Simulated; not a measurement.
The elements of this relaxed trial sheet are hidden behind letters. This is a two-dimensional sheet: the third axis spans vacuum and isn't periodic.

```
lattice vectors (Å)
   2.8578    0.0000    0.0000
  -1.4289    2.4750    0.0000
   0.0000    0.0000   29.2182
fractional positions
X 0.0000 0.0000 0.3448
X 0.0000 0.0000 0.2370
Z 0.6667 0.3333 0.2909
```

Level of theory: DFT PBE, scalar-relativistic, plane waves, PAW. The final run on the 3-atom cell used 420 eV, a Γ-centred 18×18×1 mesh, 0.10 eV smearing and no spin polarisation.

```
Layer group                                : p-6m2 (No. 78)
In-plane cell                              : a = 2.858 Å, b = 2.858 Å, γ = 120.0°
Area per atom                              : 2.36 Å²
Thickness between the outermost nuclei     : 3.15 Å
Energy over the elements                   : −0.09 eV/atom
Gap on the 18×18×1 mesh of the 3-atom cell : 0 eV (a metal)
```

Energies are uncorrected and count from the elements' standard states at the same level.

Problem. X is a d-block element of period 6 and Z is a p-block element of period 2. Which elements are they?

Solution. X = Ta, Z = O, so the formula is Ta2O. Ta at height 3.15 Å has 3 O at 2.28 Å; O at height 1.58 Å has 6 Ta at 2.28 Å. Other elements may fit the hints; this set was computed.

These runs have no spin–orbit coupling, which can matter for Ta. Symmetry constrained the relaxation, so the result can be a saddle point.

Wall times with 3 atoms in the input, where recorded: PBE single point (3 runs), 1.9 to 8.1 s each; PBE cell relaxation (2 runs), 11 to 44 s each. They ran on one thread of Intel Xeon 6975P-C (Granite Rapids). Launch command: `dft run input.yaml --threads 1 --pin off --max-ram 2048MiB --backend cpu --events-out ev --progress --plain --runs-dir out`. Each time covers all that its run computed. The hosts were shared, and the program was a development build.
